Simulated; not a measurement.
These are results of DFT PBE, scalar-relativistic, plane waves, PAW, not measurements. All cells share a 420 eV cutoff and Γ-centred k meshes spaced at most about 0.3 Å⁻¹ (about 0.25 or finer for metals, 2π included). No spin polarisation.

Each guess is relaxed in cell and atoms at zero pressure, on a coarse mesh first where it starts far from rest and then on a converged one. The steps can't lower the symmetry of the start, but it can rise. Energies are static (0 K, no zero-point motion).

Two unrelaxed guesses for SrAl₂O₂:

A.

```cif
data_structure
_symmetry_space_group_name_H-M 'P6/mmm'
_symmetry_Int_Tables_number 191
_cell_length_a 4.6205
_cell_length_b 4.6205
_cell_length_c 4.3825
_cell_angle_alpha 90.000
_cell_angle_beta 90.000
_cell_angle_gamma 120.000
_cell_volume 81.03
loop_
_atom_site_label
_atom_site_type_symbol
_atom_site_symmetry_multiplicity
_atom_site_Wyckoff_symbol
_atom_site_fract_x
_atom_site_fract_y
_atom_site_fract_z
_atom_site_occupancy
Sr1 Sr 1 b 0.00000 0.00000 0.50000 1
Al1 Al 2 c 0.33333 0.66667 0.00000 1
O1 O 2 d 0.33333 0.66667 0.50000 1
```

B.

```cif
data_structure
_symmetry_space_group_name_H-M 'I4/mmm'
_symmetry_Int_Tables_number 139
_cell_length_a 3.9775
_cell_length_b 3.9775
_cell_length_c 9.5862
_cell_angle_alpha 90.000
_cell_angle_beta 90.000
_cell_angle_gamma 90.000
_cell_volume 151.66
loop_
_atom_site_label
_atom_site_type_symbol
_atom_site_symmetry_multiplicity
_atom_site_Wyckoff_symbol
_atom_site_fract_x
_atom_site_fract_y
_atom_site_fract_z
_atom_site_occupancy
Sr1 Sr 2 a 0.00000 0.00000 0.00000 1
Al1 Al 4 e 0.50000 0.50000 0.11142 1
O1 O 4 d 0.00000 0.50000 0.25000 1
```

Question: Which guess leads to the lower structure, and by how much?

Answer: B ends lower, by 197 meV/atom. A: P6/mmm at 16.2 Å³/atom → P6/mmm at 16.0 Å³/atom; B: I4/mmm at 15.2 Å³/atom → I4/mmm at 17.6 Å³/atom. Counting O atoms around Al and Sr (those within 1.25 times the shortest such distance or 1.15 times the sum of covalent radii; the shortest distance is added where it is long for a bond), the end of A has Sr 6, Al 2 and the end of B has Sr 8 from 3.9 Å, Al 4. End of A. Conventional cell: a = 5.048 Å, c = 3.633 Å. Sr has 6 O at 2.91 Å and 12 Al at 3.43 Å; Al is surrounded by 2 O at 1.82 Å, 3 Al at 2.91 Å, 6 Sr at 3.43 Å and 6 O at 3.43 Å; O has 2 Al at 1.82 Å, 3 Sr at 2.91 Å and 3 O at 2.91 Å. End of B. Conventional cell: a = 3.531 Å, c = 14.102 Å. Sr is surrounded by 4 Sr at 3.53 Å, 8 Al at 3.67 Å and 8 O at 3.94 Å; Al is surrounded by 4 O at 1.95 Å, 4 Al at 3.01 Å, 4 Al at 3.53 Å and 4 Sr at 3.67 Å; O is surrounded by 4 Al at 1.95 Å, 4 O at 2.50 Å, 4 O at 3.53 Å and 4 Sr at 3.94 Å.

Cells without such a test can be saddle points. Shaken at random and relaxed again, the end of A falls into a cell with space group Cmmm (No. 65), 230 meV/atom lower and the lowest form computed, so it is a saddle point or a shallow minimum. A magnetic state wasn't ruled out in cells without spin, among them I4/mmm, P6/mmm. Some types were kept out of the candidates beforehand, so the set may lack a known form.
